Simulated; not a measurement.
**Charge transition levels of V started on a B site in zincblende BN**

Supercell of 64 atoms (a = 7.212 Å, b = 7.212 Å, c = 7.212 Å, α = 90.00°, β = 90.00°, γ = 90.00°), the single k point (¼, ¼, ¼) without its symmetry partners, the program with PAW and plane waves, without spin–orbit coupling. Each charge state was relaxed with PBEsol; where several starts ran, each row takes the lowest. The valence top and gap of the host come from its small cell on a dense mesh, with the band extrema sought between the mesh points, lined up by the mean potential. Energies hold the monopole and alignment terms (assumed dielectric constant 7.1) and put the Fermi level at the host's valence top.

PBEsol (host gap 4.30 eV):

```csv
charge,energy less that of q = +2 (eV),moment (μB),nearest atoms to the placed atom or the middle of the vacant sites (Å)
+2,0.000,0.0,"N 1.74, N 1.74, N 1.74, N 1.76"
+1,0.425,1.0,"N 1.77, N 1.77, N 1.77, N 1.79"
0,2.339,2.0,"N 1.81, N 1.81, N 1.81, N 1.82"
−1*,7.003,3.0,"N 1.82, N 1.84, N 1.84, N 1.84"
```

Problem. Where do the PBEsol transition levels lie? A level (q/q′) is [E(q′) − E(q)]/(q − q′).

Solution. Among the charges computed, from the valence top: (+2/+1) at 0.43 eV; (+1/0) at 1.91 eV; (0/−1) at 4.66 eV (with a starred state), above the gap.

* the charge sits partly or wholly in a band of the host, so this cell can't place a level with this state, and a match or miss with it says little.

A level within a few tenths of an eV of an edge may be shallow, or near the edge only because that functional's gap is too small. A cell of this size at one k point can't place a shallow carrier.

Semilocal functionals tend to spread a hole or an electron that a hybrid traps.

The alignment term reaches 0.37 eV here, and the levels are uncertain by a good part of that.

By PBEsol the host's top filled band at this k point lies 0.38 eV below the valence top and its lowest empty band 1.15 eV above the conduction edge. A charge in those bands shifts the levels by as much, and the point-charge term doesn't apply to it.

A level outside the gap means that one of its two charge states isn't stable for a Fermi level in the gap, in this cell.

Vanadium on the boron site acts as a donor in these results, with a low (+2/+1) level and a (+1/0) level near the middle of the gap. Boron is trivalent, so neutral substitution formally leaves V³⁺ with two d electrons, and removing them gives d¹ and then d⁰. The moments of 2.0, 1.0 and 0.0 μB follow this count, which suggests that the electrons come from V-centred e orbitals, the lower d set in a tetrahedral field, rather than from the nitrogen valence band. Electron repulsion within this compact shell probably accounts for much of the separation between the two levels, partly offset by exchange between the parallel spins.

The shortest V–N distances grow from 1.74 to 1.81 Å between the +2 and neutral states, as expected when the ionic attraction weakens and electrons enter orbitals with some V–N π-antibonding character. The data support deep donor behaviour but don't establish an acceptor state. Nor do they show whether vanadium prefers the boron site to other sites.

Wall-clock times, where recorded: PBEsol single point (3 runs), 0.5 to 3.6 s each on 7 to 8 threads, plus one NVIDIA GB300 GPU for 2 of the runs; PBEsol relaxation (4 runs, 64 atoms), 33 to 60 s each on 7 threads. They ran on 7 to 8 threads of Arm Neoverse V2 (where recorded), plus one NVIDIA GB300 GPU for 2 of the runs. Launch command of the longest: `dft run in.yaml --threads 7 --pin off --max-ram 13300MiB --runs-dir r --events-out ev --progress --plain`. Each time covers all that its run computed. Some machines were shared, and the program was a development build.
